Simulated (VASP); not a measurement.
**ZnS: single point with revPBE**

**What was measured.**

From a printed reference work, monograph, for a bulk crystal of ZnS at 4 K: band gap 3.911 eV (direct).

Crystal: ZnS.

```
Zn S
1.0
     3.88301    0.00000    0.00000
    -1.94150    3.36278    0.00000
     0.00000    0.00000   19.04428
Zn S
6 6
Direct
  0.33333 0.66667 0.83324
  0.66667 0.33333 0.33324
  0.66667 0.33333 0.66672
  0.33333 0.66667 0.16672
  0.00000 0.00000 0.49997
  0.00000 0.00000 0.99997
  0.33333 0.66667 0.95821
  0.66667 0.33333 0.45821
  0.66667 0.33333 0.79168
  0.33333 0.66667 0.29168
  0.00000 0.00000 0.62518
  0.00000 0.00000 0.12518
```

```json
{"Program": "VASP 6.6.1", "Task": "single point", "Functional": "revPBE", "Potentials or basis": "VASP PAW PBE potentials, release 64 (Zn, S)", "Cutoff": "520 eV", "k mesh": "8 × 8 × 2", "Occupations": "fermi-dirac, width 0.05 eV", "Spin": "no spin polarisation"}
```

The pressure is 0.1 GPa. The largest force is 0.010 eV/Å and the band gap on the k mesh is 2.05 eV.

Forces in eV/Å, atoms in the order of the input:
```
Zn   0.000  0.000  0.004
Zn   0.000  0.000  0.004
Zn   0.000  0.000  0.006
Zn   0.000  0.000  0.006
Zn   0.000  0.000  0.009
Zn   0.000  0.000  0.009
S    0.000  0.000 -0.005
S    0.000  0.000 -0.005
S    0.000  0.000 -0.005
S    0.000  0.000 -0.005
S    0.000  0.000 -0.010
S    0.000  0.000 -0.010
```

Levels at points of the mesh, in eV from the valence-band top:
```tsv
k point	band 50	band 51	band 52	band 53	band 54	band 55	band 56	band 57	band 58	band 59
(0.00, 0.00, 0.00)	-0.22	-0.22	-0.02	0.00	0.00	2.05	3.11	3.23	3.24	3.31
(0.50, 0.00, 0.00)	-1.36	-1.15	-1.15	-0.99	-0.80	3.45	3.68	3.76	3.95	4.15
(0.00, 0.00, 0.50)	-0.43	-0.06	-0.06	-0.06	-0.06	2.51	2.51	3.25	3.25	3.46
(0.50, 0.00, 0.50)	-1.46	-1.10	-1.10	-0.90	-0.90	3.45	3.45	3.94	3.94	4.23
```

Wall time 7.6 min on 1 thread of Intel(R) Xeon(R) Platinum 8259CL CPU @ 2.50GHz (Skylake/Cascade Lake), on a shared host, peak memory 0.48 GiB.

A measured gap of ZnS is 3.911 eV (direct; 4 K; a printed reference work, monograph); the calculated 2.05 eV misses it by -1.86 eV. The value is that of revPBE on a finite k mesh, which can miss the band edges, without temperature or zero-point motion. Semilocal functionals fall short of measured gaps as a rule.

Caveat: the PAW data sets were made with another functional, which shifts forces and pressure a little.
